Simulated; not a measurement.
**Two states of K₂Cr₂F₅**

```
CELL_PARAMETERS angstrom
-0.40027 5.80977 0.07298
2.68927 2.94451 4.22327
2.78929 2.84348 -4.21825
ATOMIC_POSITIONS crystal
F 0.00313 0.21078 0.25125
F 0.44794 0.24245 0.82316
F 0.52297 0.73870 0.21575
F 0.45165 0.23800 0.26810
F 0.59828 0.68161 0.72333
Cr 0.47543 0.51855 0.52291
K 0.98678 0.19020 0.81395
K 0.96912 0.75827 0.27049
Cr 0.48716 0.99963 0.02430
```

Method: PBEsol, with U_eff = 4.27 eV on Cr d, V = 0.99 eV between Cr d and F p within 2.146 Å (all-electron-ortho-atomic projectors); PAW, plane waves to 420 eV, 4×4×4 (shifted by 0.5, 0.5, 0.5 steps) mesh, fermi-dirac occupations (width 0.1 eV), atoms fixed. The cell carries a charge of -2 e on a uniform background.

State A: Cr6 down, Cr9 up (collinear spin). State B: Cr6 up, Cr9 up (collinear spin).

Problem. Which state is lower, and how do they differ?

Solution. State B is lower by 21.5 meV an atom at zero smearing.

| state | free energy (meV/atom) | largest moment in a small sphere (μB) | net moment (μB/cell) | gap on mesh (eV) | pressure (GPa) | largest force (eV/Å) |
| --- | --- | --- | --- | --- | --- | --- |
| A | 21.3 | 3.54 | 1.01 | 0.60 | n/a | 4.03 |
| B | 0.0 | 3.54 | 9.00 | 0.59 | n/a | 4.10 |

Origin: a cell with a point defect, so it need not be a known compound. Caveats: an odd or shifted mesh can miss the band edges, so this level's true gap may be smaller; atoms or cell far from equilibrium; charged cell with a uniform background.

Of two timed runs behind this (inputs of 9 atoms), the shorter took 44 s of wall time and the longer 52 s, on 2 threads (processor not recorded). The program was a development build.
